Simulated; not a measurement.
Computed with an electronic-structure code (plane waves, PAW, 500 eV cutoff): r²SCAN, scalar-relativistic, no spin polarisation, 12×12×12 k-mesh, Gaussian smearing of 0.05 eV. The datasets are the program's generated set soft_2.

A compound XH2 has these computed properties.

| Item | Value |
| --- | --- |
| Space group | Fm-3m (No. 225) |
| Conventional cell | a = 4.993 Å, b = 4.993 Å, c = 4.993 Å, α = 90.00°, β = 90.00°, γ = 90.00° |
| Volume | 10.37 Å³/atom |
| Band gap | zero (metallic) |
| Density of states at the Fermi level | 0.18 states/(eV·atom) |
| Bader charges | X 1.68; H -0.84 e |
| f electrons (orthogonalised atomic orbitals) | X 13.99 |
| Formation energy from the elements (0 K, uncorrected) | -0.77 eV/atom |
| Bulk modulus (Birch–Murnaghan) | 97 GPa |
| Pressure derivative B0′ | 3.8 |

Sites: X on 4a, H on 8c.

Which element is X?
A. Yb
B. Hf
C. Lu
D. Tm

C. X is Lu, so the compound is LuH2.

The start was a prototype's sites filled with these elements; the Crystallography Open Database holds the compound in this structure.

Scalar-relativistic only: spin–orbit splittings of the heavy atoms' levels are missing. The cell is a metal with an odd number of electrons, and spin polarisation wasn't tried.

Timing: 6 of the runs behind this (r2SCAN single point; inputs of 3 atoms) took 1.7 to 8.9 s of wall time each (median 1.9 s), on 4 threads of Arm Neoverse V2. Launch command: `dft run input.yaml --threads 4 --pin off --max-ram 7168MiB --backend cpu --events-out ev --progress --plain --runs-dir out`. The hosts were shared with other jobs. The program was a development build.
